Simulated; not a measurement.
A free-standing Janus 1T monolayer of CaFCl, relaxed with r2SCAN. In-plane lattice: a = 3.776 Å, b = 3.776 Å, γ = 120.0°; thickness between the outer nuclei 2.42 Å. Ca is surrounded by 3 F at 2.34 Å and 3 Cl at 2.68 Å; F is surrounded by 3 Ca at 2.34 Å; Cl is surrounded by 3 Ca at 2.68 Å.

The questions ask for values computed with an electronic-structure code on this geometry. The calculation is spin-unpolarised, and the structure need not be a phase that has been made.

Given (12×12×1 mesh): With PBE the gap is 4.93 eV and direct, at Γ.

Problem. How does the gap change from PBE to LDA (12×12×1)?

Solution. With LDA the gap is 4.93 eV and direct, at Γ. The gap differs by 0.00 eV from PBE's.

Problem. What does HSE06 give for the gap (6×6×1 mesh)?

Solution. With HSE06 the gap is 6.09 eV and direct, at Γ. The gap differs by +1.16 eV from PBE's.

Problem. How does the gap change from PBE to PBE0 (6×6×1)?

Solution. The PBE0 gap is direct at Γ: 6.78 eV. The gap differs by +1.85 eV from PBE's.

The meshes of the hybrids are coarse, so their gaps aren't converged to the digits shown.

For some runs the program warns that the potential is rough where the density is thin, which bears on empty states near the vacuum.

Wall-clock times with 3 atoms in the input: LDA single point, 5.1 s; PBE band structure, 6.6 s; PBE relaxation, 27 s; r2SCAN relaxation, 40 s; HSE06 single point, 2 min; PBE0 single point, 2 min. They ran on 4 threads of Arm Neoverse V1. The times give a sense of scale, and aren't a controlled comparison. The hosts were shared, so the times are rough. The program was a development build.
